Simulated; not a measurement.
Two free-standing sheets computed with an electronic-structure code: GaSe (GaSe-type monolayer, relaxed with r2SCAN, a = 3.769 Å); PtSe₂ (1T monolayer, relaxed with r2SCAN, a = 3.703 Å). Levels count from the vacuum; they are Kohn-Sham or hybrid levels of free sheets, without interface dipoles, strain from stacking or quasiparticle shifts. Simulated, non-magnetic, generated structures, which need not be known phases.

```json
{"level": "r2SCAN", "GaSe valence top (eV)": "-6.04", "GaSe conduction bottom (eV)": "-3.57", "PtSe2 valence top (eV)": "-5.96", "PtSe2 conduction bottom (eV)": "-4.37"}
{"level": "HSE06", "GaSe valence top (eV)": "-6.31", "GaSe conduction bottom (eV)": "-3.43", "PtSe2 valence top (eV)": "-6.13", "PtSe2 conduction bottom (eV)": "-4.19"}
{"level": "HSE06+SOC", "GaSe valence top (eV)": "-6.29", "GaSe conduction bottom (eV)": "-3.42", "PtSe2 valence top (eV)": "-5.91", "PtSe2 conduction bottom (eV)": "-4.16"}
{"level": "PBE0", "GaSe valence top (eV)": "-6.67", "GaSe conduction bottom (eV)": "-3.12", "PtSe2 valence top (eV)": "-6.46", "PtSe2 conduction bottom (eV)": "-3.90"}
```

Question: Work out the band offsets of the pair with HSE06+SOC.

Answer: Valence offset: -5.91 − (-6.29) = 0.38 eV, with PtSe₂ on top. Conduction offset: |-3.42 − (-4.16)| = 0.74 eV, with PtSe₂ lower.

Question: Which type of alignment is that, and where do carriers collect?

Answer: Type I: both edges of PtSe₂ lie inside the gap of GaSe, so electrons and holes collect in PtSe₂. All levels in the table give this type.

Question: What is the lattice mismatch?

Answer: (3.703 − 3.769)/3.769 = -1.8 %, so a stack forms a moiré pattern or strains both layers.

Question: Do the edges of PtSe₂ straddle the water redox levels at pH 0, −4.44 and −5.67 eV?

Answer: The conduction bottom, -4.16 eV, lies 0.28 eV above H⁺/H₂, and the valence top, -5.91 eV, 0.24 eV below O₂/H₂O: yes, before overpotentials and solvation.

Only the levels marked +SOC include spin-orbit coupling.

Where an edge lies off the special points, it is a point of the mesh or the k point where a search put PBE's edge or least direct gap, reused for the other functionals, whose own edges may lie a little apart.

The meshes of the hybrids are coarse, so their gaps aren't converged to the digits shown.

For some runs the program warns that the potential is rough where the density is thin, which bears on the empty states there.

Cost: 7 of the runs behind this (inputs of 3 atoms) took 7.6 to 70 s of wall time each (median 20 s), on 2 threads of AMD EPYC 7R13 (Zen 3), plus one NVIDIA H100 GPU for 5 of the runs. Among them: PBE band structure, 7.6 s on 2 threads; r2SCAN relaxation, 12 s on one NVIDIA H100 GPU, with 2 threads; r2SCAN single point, 16 s on 2 threads; PBE relaxation, 20 s on one NVIDIA H100 GPU, with 2 threads; PBE0 single point, 51 s on one NVIDIA H100 GPU, with 2 threads; HSE06 single point, 66 s on one NVIDIA H100 GPU, with 2 threads. Each time covers all that its run computed. The hosts were shared with other jobs. The program was a development build.
